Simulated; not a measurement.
# Equation of state of arsenic, black arsenic (Cmce)

The calculation used an electronic-structure code, DFT, PBE, plane waves (420 eV) with PAW, scalar-relativistic.

The cell is scaled uniformly from the relaxed one, with fractional coordinates and shape fixed. Energies are extrapolated to zero smearing, pressures are those at the given smearing. Because the bonds are stretched with the cell, B₀ of this curve lies above the true bulk modulus of such a structure. Magnetic state: spin not included.

```csv
V (Å³/atom),E − E₀ (meV/atom),P (GPa)
21.720,81.5,9.82
22.707,33.6,5.83
23.694,7.9,2.61
24.681,0.0,0.01
25.669,6.6,-2.11
26.656,25.0,-3.82
27.643,53.0,-5.21
```

Problem. Fit a third-order Birch-Murnaghan equation.

Solution. V₀ = 24.69 Å³/atom, B₀ = 59 GPa, B₀′ = 4.2.

Run times: 7 timed runs behind this (PBE equation of state) took 30 to 44 s of wall time each (median 34 s), on one thread of Intel Xeon Platinum 8259CL (Skylake/Cascade Lake). Shared hosts; development build.
